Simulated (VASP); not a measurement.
**From VASP inputs to the unnamed code: ZnO (zincblende)**

INCAR

```
IBRION = 2
SIGMA = 0.02
EDIFF = 1E-7
ISMEAR = -1
NSW = 40
ISIF = 3
LCHARG = .FALSE.
ENCUT = 600
NELM = 120
NBANDS = 16
GGA = CA
LASPH = .TRUE.
LREAL = .FALSE.
PREC = Accurate
EDIFFG = -5E-3
LWAVE = .FALSE.
```

KPOINTS

```
KPOINTS created by Atomic Simulation Environment
0
Gamma
8 8 8
0 0 0
```

POSCAR

```
Zn O
 1.0000000000000000
    -0.0000000000000000    2.3090895432072949    2.3090895432072949
     2.3090895432072949   -0.0000000000000000    2.3090895432072949
     2.3090895432072949    2.3090895432072949    0.0000000000000000
 Zn  O
   1   1
Cartesian
 -0.0000000000000000  0.0000000000000000  0.0000000000000000
  1.1545447716036474  1.1545447716036474  1.1545447716036474
```

VASP ran with the recommended LDA PAW datasets (18 valence electrons in the cell).

Translate these files to an unnamed-code input.



```yaml
crystal:
  lattice:
    - [0.0, 2.3090895432, 2.3090895432]
    - [2.3090895432, 0.0, 2.3090895432]
    - [2.3090895432, 2.3090895432, 0.0]
  atoms:
    - { symbol: Zn, position: [0.0, 0.0, 0.0] }
    - { symbol: O, position: [0.25, 0.25, 0.25] }
kpoints:
  mp_grid: { grid: [8, 8, 8] }
hamiltonian:
  xc: lda
scf:
  occupations: { method: fermi_dirac, width: 0.02 }
relax:
  f_tol: 0.005
  cell: {}
```

Other inputs would serve too.

```csv
,VASP,unnamed code
relaxed cell vector lengths,"3.182, 3.182, 3.182 Å","3.175, 3.175, 3.175 Å"
relaxed cell volume,22.78 Å³,22.64 Å³
```

Each program uses its own PAW datasets. VASP's cell holds 18 valence electrons and the unnamed code's 18. LDA means the Perdew–Zunger form with relativistic exchange in VASP and the Perdew–Wang form in the unnamed code.
